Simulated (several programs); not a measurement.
## Al2GaN3 (ordering on zincblende): methods side by side

Al2GaN3, ordered on the zincblende lattice (P3m1) with 6 atoms a cell, relaxed with r2SCAN in the unnamed code, was computed with several methods. Space group P3m1 (No. 156), trigonal; a = 3.120 Å, c = 7.644 Å in the conventional setting, 10.74 Å³ an atom. Al is surrounded by 4 N at 1.88–1.90 Å; Al is surrounded by 4 N at 1.89–1.90 Å; Ga is surrounded by 4 N at 1.93–1.96 Å; N is surrounded by 4 Al at 1.89–1.90 Å; N is surrounded by 3 Al at 1.90 Å and 1 Ga at 1.96 Å; N is surrounded by 1 Al at 1.88 Å and 3 Ga at 1.93 Å. No spin polarisation and no zero-point or thermal motion; the cell was built from a prototype and may be hypothetical.

```cif
data_structure
_symmetry_space_group_name_H-M 'P 1'
_symmetry_Int_Tables_number 1
_cell_length_a 3.1203
_cell_length_b 3.1203
_cell_length_c 7.6444
_cell_angle_alpha 90.000
_cell_angle_beta 90.000
_cell_angle_gamma 120.000
_cell_volume 64.46
loop_
_atom_site_label
_atom_site_type_symbol
_atom_site_fract_x
_atom_site_fract_y
_atom_site_fract_z
_atom_site_occupancy
Al1 Al 0.00000 0.00000 0.99738 1
Al2 Al 0.66667 0.33333 0.66882 1
Ga1 Ga 0.33333 0.66667 0.33378 1
N1 N 0.66667 0.33333 0.91666 1
N2 N 0.33333 0.66667 0.58969 1
N3 N 0.00000 0.00000 0.24366 1
```

Gaps and times are for a single point on this cell; volume and bulk modulus come from each method's own relaxation or energy curve at fixed shape, which is too stiff where a cell has free coordinates or axes. Times are rough, from shared hosts (Arm Neoverse V1; Arm Neoverse V2), and each method has its own mesh and cell size. A double dagger marks a value from a curve with shape and coordinates held. Gaps from k meshes are read at a limited set of points (mesh, symmetry points, PBE's band edges), so each method's own least gap may be somewhat smaller. Minimal bases can be far off for gaps. Times of the plane-wave rungs are withheld (a dash), since they come from other jobs, hosts and meshes; the meshes of hybrids and Hartree-Fock don't converge their gaps to the digits shown. GLLB-SC's gap includes the derivative discontinuity. d marks a direct gap, i an indirect one (no mark: not told apart), a dash a value that wasn't computed or didn't pass its checks.

| method | kind | gap (eV) | own volume (Å³/atom) | bulk modulus (GPa) | atoms computed | processor time |
| --- | --- | --- | --- | --- | --- | --- |
| light PBE (260 eV, its own mesh) | light plane-wave | 2.76 d | – | – | 6 | 2 s |
| PBE | semilocal | 3.01 d | 11.03 | 186‡ | 6 | – |
| PBE/SZV (CP2K) | small basis | 3.23 d | 11.62‡ | 168‡ | 6 | – |
| GLLB-SC (GPAW) | model potential | 4.44 | – | – | 6 | – |
| r2SCAN | semilocal | 3.54 d | 10.74 | 206‡ | 6 | – |
| PBE/DZVP (CP2K) | small basis | 3.07 d | 11.07‡ | 182‡ | 6 | – |
| PBE+SOC | semilocal | 3.00 d | – | – | 6 | – |
| PBE0 | hybrid | 4.98 i | – | – | 6 | – |
| HSE06 | hybrid | 4.25 i | – | – | 6 | – |

Against HSE06 (4.25 eV) the nearest gap at the points sampled is that of GLLB-SC (GPAW) (+0.19 eV) and the farthest that of light PBE (260 eV, its own mesh) (-1.49 eV). HSE06 is only a yardstick of convenience: for gaps this wide it usually falls short of measured ones, so a larger value can be the better one.

Volumes against r2SCAN's: PBE +2.7 %.

Only the rows marked +SOC include spin-orbit coupling.
